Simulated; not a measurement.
# Ge started on an Al site in zincblende AlAs, 64 atoms, charge −1

All numbers come from an electronic-structure code (PAW, plane waves, no spin–orbit coupling) at the single k point (¼, ¼, ¼) without its symmetry partners. The atoms were relaxed with PBEsol in a fixed cell; other functionals are single points on those atoms unless said otherwise. The valence top and gap of the host come from its small cell on a dense mesh, with the band extrema sought between the mesh points, lined up by the mean potential, PBEsol gap 1.34 eV, HSE06 gap 2.09 eV. The charge correction uses an assumed dielectric constant of 10.1.

Cell: a = 11.348 Å, b = 11.348 Å, c = 11.348 Å, α = 90.00°, β = 90.00°, γ = 90.00°.

Nearest atoms after relaxation, from the placed atom (for vacancies from the middle of the vacant sites): As at 2.56 Å, As at 2.56 Å, As at 2.56 Å, As at 2.60 Å.

Chemical potentials μ are those of reference phases of the elements at zero temperature by the same functional (the usual solids, diamond for C, grey Sn, and the molecules H2, N2, O2, F2, Cl2, Br2 and S8).

```csv
functional,E(defect) − E(host) − Σ nμ + q·E_VBM (eV),monopole (eV),alignment (eV),formation energy at E_F = VBM (eV),moment (μB),"wall time, shared host"
PBEsol,3.10,0.18,-0.08,3.20,0 (no spin),7.9 s on NVIDIA GB300 (relaxation)
```

Q: Estimate the formation energy and moment that HSE06 gives on these atoms.

A: 4.29 eV at E_F = VBM (4.19 eV before the monopole term 0.18 eV and the alignment -0.08 eV), moment 0 (no spin).

Q: How does the monopole term follow by hand for this cubic cell?

A: q²·α·e²/(4πε₀)/(2εL) with the Madelung constant α = 2.837 and e²/4πε₀ = 14.40 eV·Å: 1 × 2.837 × 14.40 / (2 × 10.1 × 11.348) = 0.18 eV.

HSE06 one-electron levels near the gap (the ten most localised at most), from the host's valence top, not corrected for the charge's images:

```tsv
level (eV)	spin	filling	atoms sharing it	element of the atom with most weight
-0.23	both	2.00	52.6	spread
-0.23	both	2.00	52.6	spread
1.60	both	2.00	13.1	Ge
```

The charge may sit partly in a band of the host, at the cell's one k point and not at the band edge; then the formation energy is too high and the charge correction doesn't apply as it stands.

All elements are taken at their own reference at once; growth conditions shift these energies, within the limits that competing phases set.

One k point and a cell of this size can leave errors of several tenths of an eV in such numbers.

Germanium brings one valence electron more than the aluminium it replaces, so in the negative state two electrons lie beyond those needed for the four bonds to arsenic. HSE06 places them in a level at 1.60 eV, high in the gap, with its largest weight on Ge. This suggests an antibonding combination of Ge 4s with neighbouring As orbitals, mixed with conduction-band states, rather than a compact lone pair. Filling such a state weakens the Ge–As bonds, which fits the stretched distances of 2.56 to 2.60 Å, although the size of the ion may also contribute.

The higher formation energy in HSE06 than in PBEsol probably reflects the larger energy needed to lift electrons from the valence top into this level. The pairing of the two electrons is imposed, so it says nothing about a preference for a singlet. Donors in AlAs can also capture electrons by breaking a bond and moving strongly off-centre; the nearly even distances here show no such rupture, and whether that geometry lies lower remains open.
